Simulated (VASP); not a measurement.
# NiF2: single point with PBE

Crystal: NiF2.

```
Ni F
1.0
     2.54358   -1.55926    0.00000
     2.54358    1.55926    0.00000
    -0.00250    0.00000    3.58698
Ni F
1 2
Direct
  0.00000 0.00000 0.00000
  0.68790 0.68790 0.28890
  0.31210 0.31210 0.71110
```

The cell comes from a database or a generator and needn't be the stable form of this composition.

```yaml
Program: VASP 6.6.1
Task: single point
Functional: PBE
Potentials_or_basis: VASP PAW PBE potentials, release 64 (Ni, F)
Cutoff: 520 eV
k_mesh: 7 × 7 × 5
Occupations: gaussian, width 0.05 eV
Spin: collinear spin, ferromagnetic start
Starting_moments: "[1.0, 0.0, 0.0] μB"
```

```
Pressure                                              : 17.0 GPa
Largest force                                         : 1.823 eV/Å
Band gap on the k mesh                                : 1.28 eV, indirect (least direct gap 1.30 eV)
Net moment                                            : 2.00 μB per cell
Site moments                                          : Ni +1.65; F +0.16 μB
Valence electrons inside the program's atomic spheres : Ni 8.89; F 6.09
```

Forces on the atoms (eV/Å):
```
Ni   0.000  0.000  0.000
F   -1.133  0.000 -1.428
F    1.133  0.000  1.428
```

Stress tensor (GPa, compression positive):
```
21.67  0.00 -9.16
 0.00 10.97  0.00
-9.16  0.00 18.49
```

Levels at points of the mesh, in eV from the valence-band top:
Spin up:
```csv
k point,band 9,band 10,band 11,band 12,band 13,band 14,band 15,band 16,band 17,band 18
"(0.00, 0.00, 0.00)",-1.82,-1.63,-0.99,-0.81,-0.34,3.49,10.04,15.69,17.07,18.88
```
Spin down:
```csv
k point,band 8,band 9,band 10,band 11,band 12,band 13,band 14,band 15
"(0.00, 0.00, 0.00)",-2.14,-0.59,-0.42,-0.07,1.45,1.98,3.91,10.18
```

Run time: 47 s on 1 thread of Intel(R) Xeon(R) Platinum 8488C (Sapphire Rapids) (shared host), peak memory 0.19 GiB.

Caveat: so large a pressure means that the cell lies far from this level's equilibrium, or that cutoff or potentials fall short; an odd mesh through Γ misses points on the zone boundary, where band edges often lie; a cell with one magnetic atom can't hold antiferromagnetic order, which such compounds often take; forces of over 1 eV/Å show positions far from the minimum, so gaps and moduli don't describe the material at rest. A hybrid or GW would open this gap; PBE tends to underestimate it.
